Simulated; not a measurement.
Input

```yaml
crystal:
  lattice:
    - [2.7235595773, 0.0, 0.0]
    - [-1.3617797886, 2.3586717827, 0.0]
    - [0.0, 0.0, 4.2890849677]
  atoms:
    - { symbol: Ru, position: [0.3333333333, 0.6666666667, 0.25] }
    - { symbol: Ru, position: [0.6666666667, 0.3333333333, 0.75] }
hamiltonian:
  xc: pbe
  pseudopotentials:
    kind: paw
    paw:
      Ru: "pseudopotentials/Ru.paw"
basis:
  ecutwfc: 420
  fft_grid_basis: typed
kpoints:
  mp_grid: { grid: [22, 22, 12], shift: [0, 0, 0] }
magnetization:
  spin_polarized: false
scf:
  occupations: { method: fermi_dirac, width: 0.1 }
```

Terminal output

```
Engine: dft, x86_64-unknown-linux-gnu
Pseudopotentials: kind: paw
Pseudopotential: Ru, paw, valence charge 16, recommended cutoff 420 eV (normal) 
Functional definition: PBE
  parameter kappa = 0.804
  parameter beta = 0.06672455060314922
  exchange = pbe_x(kappa = kappa, mu = beta*pi^2/3)
  correlation = pbe_c(beta = beta)
Crystal: 2 atoms, lattice volume = 27.553 Å³
Basis set: ecut = 420 eV, 537 PW (Γ)
Bands: 20, of which v1, the nominal top of the filled ones, is band 16 counted from 1 (15 counted from 0)
Symmetry: 24 space group operations
Space group: P63/mmc (ITA 194), of the structure as read, at distance tolerance 3.0e-5 Å
k-points: 364 of 5808
Non-local potential: Ru, projectors of the file, l = 0: 3, l = 1: 2, l = 2: 2, l = 3: 1
PAW form: soft (Blöchl's): semilocal exchange-correlation on the pseudo side does not see the compensation charge
PAW one-centre angular grid: Ru, 590 points (default); XC on 64 Gauss nodes
Initial density: superposition of atomic densities (neutral atoms: chi_scale 0, normalization atom), corrected by the library's trained network
Initial wavefunctions: pseudopotential atomic-orbital guess
Functional: x = pbe(κ = 0.804, μ = 0.2195149727645171), c = pbe(β = 0.06672455060314922)
SCF iter   1: F=—  HF=-11757.402445 eV  |F-HF|=—  |Δ(HF+E_count)|=         —  Δρ=6.38e-3  dr2=2.24e-3  ethr=1.77e-3  ⟨swp⟩=5.0  Hψ=66701  notcnv=0  defer=73
automatic band count: the SCF goes on with 24 bands, as 20 were too few: the levels above may hold too much charge
SCF iter   2: F=—  HF=-11757.404416 eV  |F-HF|=—  |Δ(HF+E_count)|=   1.97e-3  Δρ=3.74e-3  dr2=8.03e-4  ethr=6.99e-6  ⟨swp⟩=2.0  Hψ=14735  notcnv=0  defer=94
SCF iter   3: F=—  HF=-11757.405537 eV  |F-HF|=—  |Δ(HF+E_count)|=   1.12e-3  Δρ=3.03e-4  dr2=9.93e-6  ethr=2.51e-6  ⟨swp⟩=2.1  Hψ=11426  notcnv=0  defer=94
SCF iter   4: F=—  HF=-11757.405536 eV  |F-HF|=—  |Δ(HF+E_count)|=   1.21e-6  Δρ=1.24e-4  dr2=6.50e-7  ethr=3.10e-8  ⟨swp⟩=2.0  Hψ=14313  notcnv=0  defer=94
iter 5 did not close the SCF: its close was put off for the readings that it lacked (scf_convergence_deferred on its scf_iter line)
SCF iter   5: F=-11757.405537 eV  HF=-11757.405537 eV  |F-HF|=1.60e-7  |Δ(HF+E_count)|=   1.29e-6  Δρ=4.12e-5  dr2=6.05e-8  ethr=2.03e-9  ⟨swp⟩=2.9  Hψ=13035  notcnv=0  defer=94
SCF iter   6: F=-11757.405537 eV  HF=-11757.405537 eV  |F-HF|=1.27e-10  |Δ(HF+E_count)|=   1.65e-7  Δρ=2.01e-6  dr2=2.51e-10  ethr=1.89e-10  ⟨swp⟩=1.0  Hψ=23339  notcnv=0
SCF 1 converged in 6 iterations: F = -11757.405537 eV  dr2 = 2.51e-10
SCF converged after 6 iterations
Free energy (F): -11757.405537 eV
Harris-Foulkes:  -11757.405537 eV  (|F-HF|=1.27e-10)
Internal energy: -11757.352205 eV  (E = F + TS)
E sigma→0 (E₀):  -11757.378871 eV
Entropy (-TS):   -0.053332 eV (-26.666 meV/atom)
Fermi energy:    23.115209 eV
--- Per-component energies (eV) ---
  E_band       = -118.110469
  E_kinetic    = 1027.628577
  E_local      = -2546.154442  (includes V_loc(G=0)·N_el)
  E_nonlocal   = 685.812356
  E_hartree    = 817.990732
  E_xc         = -380.986525
  E_vxc        = -478.309067  (∫ρ·V_xc dr)
  E_paw        = -6921.292443  (= ΣΔE_a)
  E_vpaw       = -443.068403  (= ΣTr[D̂ρ^β])
  E_aug_tail   = -0.000379  (compensation charges beyond the density's cutoff)
  E_ewald      = -4440.350081
  E_smearing   = -0.053332  (= −TS)
  E_closure    = 0.000000  (closes the sum)
  Σ components = -11757.405537   (vs F -11757.405537, Δ=0.00e0)
```

Cost: the run behind this (2 atoms in its input) took 15 s on one thread (processor not recorded). The program was a development build.
